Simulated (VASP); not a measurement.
## SnS2: single point with PBE

The system is SnS2.

```xyz
3
Lattice="1.8514 1.0689 7.0317 -1.8514 1.0689 7.0317 0.0000 -2.1378 7.0317" Properties=species:S:1:pos:R:3 pbc="T T T"
Sn    0.0000    0.0000    0.0000
S     0.0000    0.0000    5.5541
S     0.0000    0.0000   15.5410
```

The cell was built by a generator and needn't be a form met in nature.

```
Program             : VASP 6.6.1
Task                : single point
Functional          : PBE
Potentials or basis : VASP PAW PBE potentials, release 64 (Sn_d, S)
Cutoff              : 520 eV
k mesh              : 8 × 8 × 8
Occupations         : fermi-dirac, width 0.05 eV
Spin                : no spin polarisation
```

```yaml
Pressure: -0.1 GPa
Largest_force: 0.005 eV/Å
Band_gap_on_the_k_mesh: 1.47 eV, indirect (least direct gap 1.69 eV)
```

Forces in eV/Å, atoms in the order of the input:
```
Sn   0.000  0.000  0.000
S    0.000  0.000  0.005
S    0.000  0.000 -0.005
```

Levels at points of the mesh, in eV from the valence-band top:
```
           k point  band 10  band 11  band 12  band 13  band 14  band 15  band 16  band 17
(0.00, 0.00, 0.00)    -0.47    -0.45    -0.12    -0.12     2.08     3.79     5.39     5.39
(0.50, 0.00, 0.00)    -2.17    -1.96    -0.58    -0.26     1.66     4.85     6.64     6.71
(0.50, 0.50, 0.00)    -2.18    -1.90    -0.31    -0.22     1.47     4.69     6.18     6.39
(0.50, 0.50, 0.50)    -0.48    -0.48    -0.10    -0.10     2.61     3.80     5.41     5.41
```

Wall time 4.6 min on 1 thread of Intel(R) Xeon(R) Platinum 8375C CPU @ 2.90GHz (Ice Lake) (shared host), peak memory 0.45 GiB.

Caveat: spin-orbit coupling is left out, which moves the levels of the heavy elements. A k mesh can miss the band edges.
